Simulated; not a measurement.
# CsCl-type ScAs

Computed with an electronic-structure code (plane waves, PAW, 420 eV cutoff): PBE, scalar-relativistic, no spin polarisation, 10×10×10 k-mesh, Gaussian smearing of 0.05 eV. The datasets are the program's generated set soft_2.

```yaml
crystal:
  lattice:
    - [3.39027, 0.00000, 0.00000]
    - [0.00000, 3.39027, 0.00000]
    - [0.00000, 0.00000, 3.39027]
  atoms:
    - { symbol: Sc, position: [0.00000, 0.00000, 0.00000] }
    - { symbol: As, position: [0.50000, 0.50000, 0.50000] }
```

The start was a prototype's sites filled with these elements. The Crystallography Open Database lists the compound in space group Fm-3m (rock salt), so this is a trial structure.

Problem. Which orbitals carry the states at the Fermi level, and how many states are there?

Solution. Within 0.1 eV of it: Sc 3d 70 %, As 4p 25 % (shares among the projected shells; no valence p shell of Sc is among them). The Fermi level sits on a steep edge: the density of states is 1.2, 1.0 and 1.5 states/eV per cell at −0.1, 0 and +0.1 eV.

Density of states (tetrahedra, averaged over 0.5 eV; states/eV per cell of 2 atoms; energy in eV from the Fermi level):

| E (eV) | DOS |
| --- | --- |
| -5.60 | 0.19 |
| -5.10 | 0.45 |
| -4.60 | 0.76 |
| -4.10 | 1.85 |
| -3.60 | 1.33 |
| -3.10 | 1.06 |
| -2.60 | 0.94 |
| -2.10 | 0.91 |
| -1.60 | 0.94 |
| -1.10 | 1.03 |
| -0.60 | 1.69 |
| -0.10 | 1.26 |
| 0.40 | 2.68 |
| 0.90 | 0.82 |
| 1.40 | 2.55 |
| 1.90 | 2.62 |
| 2.40 | 2.53 |
| 2.90 | 2.35 |
| 3.40 | 2.40 |
| 3.90 | 1.47 |
| 4.40 | 1.79 |
| 4.90 | 0.96 |

Formal charges Sc³⁺, As³⁻ balance and leave closed shells on every ion, yet the run finds no gap: the anions' valence bands overlap the cations' empty bands by 0.6 eV on the mesh. A better functional would shrink the overlap, but with one this large it would likely leave a semimetal or metal.

Time and hardware: the PBE single point behind this (2 atoms in its input) needed 7.1 s (wall time) on 2 threads of Arm Neoverse V2, with a peak memory of 0.35 GiB. Command: `dft run input.yaml --threads 2 --pin off --max-ram 2662MiB --backend cpu --events-out ev --progress --plain --runs-dir out`. The host was shared, so the time is rough. The program was a development build.
